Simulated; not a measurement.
Rocksalt SnS was relaxed with r2SCAN, strained in 3 ways (changes of length per length), its atoms relaxed again with r2SCAN, and run with r2SCAN. (Calculated; spin-unpolarised; the phase may be known or hypothetical.)

Uniaxial +2.13 % along x, other directions held. Input:
```yaml
crystal:
  lattice:
    - [0.0, 2.9035651988, 2.9035651988]
    - [2.9654111375, 0.0, 2.9035651988]
    - [2.9654111375, 2.9035651988, 0.0]
  atoms:
    - { symbol: Sn, position: [0.0, 0.0, 0.0] }
    - { symbol: S, position: [0.5, 0.5, 0.5] }
kpoints:
  mp_grid: { grid: [8, 8, 8] }
  band_path:
    path:
      - [0.0, 0.0, 0.0]
      - [0.5, 0.0, 0.5]
      - [0.625, 0.25, 0.625]
      - [0.375, 0.375, 0.75]
      - [0.5, 0.5, 0.5]
      - [0.5, 0.25, 0.75]
      - [0.5, 0.475, 0.525]
      - [-0.000407, -0.052409, 0.473307]
      - [-0.057292, -0.036702, 0.47404]
    npoints: 1
hamiltonian:
  xc: r2scan
scf:
  occupations: { method: fermi_dirac, width: 0.02 }
  n_extra_bands: 4
output:
  forces: true
  stress: true
  eigenvalues: true
  write_density: true
  write_potential: true
  elf: true
  volumetric_format: npy
```

Main results, then levels in eV from the Fermi energy at the points of the path (names of the unstrained zone, bands numbered from 0):
```
Crystal: 2 atoms, lattice volume = 50.001 Å³
Basis set: ecut = 500 eV, 1267 PW (Γ)
Symmetry: 16 space group operations
Space group: I4/mmm (ITA 139)
k-points: 59 of 512
Free energy (F): -6945.233435 eV
Fermi energy:    8.702091 eV
--- Stress (GPa, compression-positive) ---
       -2.681288       0.000000       0.000000
        0.000000      -0.366775       0.000000
        0.000000       0.000000      -0.366775
  P = ⅓ Tr σ = -1.1383 GPa (-11.383 kbar)
```
```tsv
point	band_6	band_7	band_8	band_9	band_10	band_11	band_12
Γ	-5.324	-3.260	-3.260	-3.071	4.217	4.722	4.722
X	-6.441	-6.417	-4.693	-4.455	2.908	4.942	5.446
U	-7.675	-6.002	-4.100	-3.117	2.817	3.452	4.859
K	-7.675	-6.002	-4.100	-3.117	2.817	3.452	4.859
L	-8.887	-2.983	-2.950	-0.211	0.211	1.076	1.187
W	-7.465	-5.676	-5.676	-1.722	1.383	4.345	4.345
(1/2,0.475,0.525)	-8.867	-3.081	-3.013	-0.107	-0.100	1.145	1.539
(0.000,-0.052,0.473)	-8.859	-3.176	-2.986	-0.160	-0.036	1.249	1.515
(-0.057,-0.037,0.474)	-8.859	-3.127	-3.020	-0.185	-0.065	1.167	1.634
```

r2SCAN shows no clear gap: PBE's bands cross or nearly cross beside k = (1/2, 0.475, 0.525), and the 0.01 eV read at that one point says little, since a crossing moves with the functional. The mean pressure at these positions is -1.14 GPa, compression counted positive.

Task: Uniaxial +2.62 % along [111], other directions held gives these blocks instead:
```yaml
crystal:
  lattice:
    - [0.0507156055, 2.9542808042, 2.9542808042]
    - [2.9542808042, 0.0507156055, 2.9542808042]
    - [2.9542808042, 2.9542808042, 0.0507156055]
  atoms:
    - { symbol: Sn, position: [0.0, 0.0, 0.0] }
    - { symbol: S, position: [0.5, 0.5, 0.5] }
kpoints:
  mp_grid: { grid: [8, 8, 8] }
  band_path:
    path:
      - [0.0, 0.0, 0.0]
      - [0.5, 0.0, 0.5]
      - [0.625, 0.25, 0.625]
      - [0.375, 0.375, 0.75]
      - [0.5, 0.5, 0.5]
      - [0.5, 0.25, 0.75]
      - [0.5, 0.475, 0.525]
      - [0.475911, -0.482259, -0.472005]
      - [-0.05778, -0.027507, 0.463216]
    npoints: 1
output:
  forces: true
  stress: true
  eigenvalues: true
```
What comes out?

Result:
```
Crystal: 2 atoms, lattice volume = 50.241 Å³
Basis set: ecut = 500 eV, 1267 PW (Γ)
Symmetry: 12 space group operations
Space group: R-3m (ITA 166)
k-points: 65 of 512
Free energy (F): -6945.233558 eV
Fermi energy:    8.668747 eV
--- Stress (GPa, compression-positive) ---
       -1.472211      -0.377131      -0.377131
       -0.377131      -1.472211      -0.377131
       -0.377131      -0.377131      -1.472211
  P = ⅓ Tr σ = -1.4722 GPa (-14.722 kbar)
```
```tsv
point	band_6	band_7	band_8	band_9	band_10	band_11	band_12
Γ	-5.386	-3.348	-3.140	-3.140	4.481	4.481	4.522
X	-6.446	-6.394	-4.651	-4.479	2.920	5.079	5.149
U	-7.744	-5.979	-4.018	-3.077	2.878	3.392	4.700
K	-7.744	-5.979	-4.018	-3.077	2.878	3.392	4.700
L	-8.996	-2.907	-2.907	-0.085	0.265	1.247	1.247
W	-7.569	-5.617	-5.607	-1.633	1.417	4.157	4.296
(1/2,0.475,0.525)	-8.976	-3.035	-2.941	-0.026	0.035	1.302	1.569
(0.476,-0.482,-0.472)	-8.971	-3.068	-2.941	-0.071	0.058	1.304	1.634
(-0.058,-0.028,0.463)	-8.826	-3.193	-3.027	-0.263	-0.142	1.136	1.474
```
With r2SCAN the bands overlap by 0.12 eV (counted from 1, band 10 peaks at k = (1/2, 0.475, 0.525) and band 11 bottoms out at k = (-0.058, -0.028, 0.463)): no gap. The mean pressure at these positions is -1.47 GPa, compression counted positive.

Task: Uniaxial +2.59 % along z, other directions held gives these blocks instead:
```yaml
crystal:
  lattice:
    - [0.0, 2.9035651988, 2.9787675374]
    - [2.9035651988, 0.0, 2.9787675374]
    - [2.9035651988, 2.9035651988, 0.0]
  atoms:
    - { symbol: Sn, position: [0.0, 0.0, 0.0] }
    - { symbol: S, position: [0.5, 0.5, 0.5] }
kpoints:
  mp_grid: { grid: [8, 8, 8] }
  band_path:
    path:
      - [0.0, 0.0, 0.0]
      - [0.5, 0.0, 0.5]
      - [0.625, 0.25, 0.625]
      - [0.375, 0.375, 0.75]
      - [0.5, 0.5, 0.5]
      - [0.5, 0.25, 0.75]
      - [0.5, 0.475, 0.525]
      - [-0.052083, -0.051351, 0.473796]
      - [-0.047526, 0.004557, 0.474365]
    npoints: 1
output:
  forces: true
  stress: true
  eigenvalues: true
```
What comes out?

Result:
```
Crystal: 2 atoms, lattice volume = 50.226 Å³
Basis set: ecut = 500 eV, 1267 PW (Γ)
Symmetry: 16 space group operations
Space group: I4/mmm (ITA 139)
k-points: 59 of 512
Free energy (F): -6945.229322 eV
Fermi energy:    8.631985 eV
--- Stress (GPa, compression-positive) ---
       -0.441228       0.000000       0.000000
        0.000000      -0.441228       0.000000
        0.000000       0.000000      -3.163770
  P = ⅓ Tr σ = -1.3487 GPa (-13.487 kbar)
```
```tsv
point	band_6	band_7	band_8	band_9	band_10	band_11	band_12
Γ	-5.331	-3.250	-3.250	-3.022	4.138	4.745	4.745
X	-6.439	-6.380	-4.689	-4.402	2.927	4.865	5.459
U	-7.649	-5.969	-4.074	-3.111	2.794	3.467	4.869
K	-7.698	-5.884	-4.015	-2.943	2.927	3.440	4.521
L	-8.856	-2.964	-2.925	-0.203	0.203	1.078	1.210
W	-7.578	-5.577	-5.505	-1.515	1.522	4.079	4.348
(1/2,0.475,0.525)	-8.837	-3.081	-2.968	-0.100	-0.067	1.208	1.459
(-0.052,-0.051,0.474)	-8.829	-3.152	-2.960	-0.153	-0.030	1.271	1.496
(-0.048,0.005,0.474)	-8.825	-3.114	-2.987	-0.178	-0.058	1.163	1.648
```
r2SCAN shows no clear gap: PBE's bands cross or nearly cross beside k = (1/2, 0.475, 0.525), and the 0.03 eV read at that one point says little, since a crossing moves with the functional. The mean pressure at these positions is -1.35 GPa, compression counted positive.

No spin-orbit coupling is included; it can move band edges with weight on the heavy atoms by tenths of an eV.

Where bands overlap the cell is a metal at that level, and these k meshes limit energies, forces and stress. Overlaps of a few tenths of an eV in semilocal functionals can be an artefact that a hybrid or GW lifts.

Timing: 3 timed runs behind this (r2SCAN single point; inputs of 2 atoms) took 2.9 to 3.2 s of wall time each, on 4 threads (processor not recorded). Launch command: `dft run input.yaml --threads 4 --pin off --max-ram 3686MiB --backend cpu --events-out ev --progress --plain --runs-dir out`. The program was a development build.
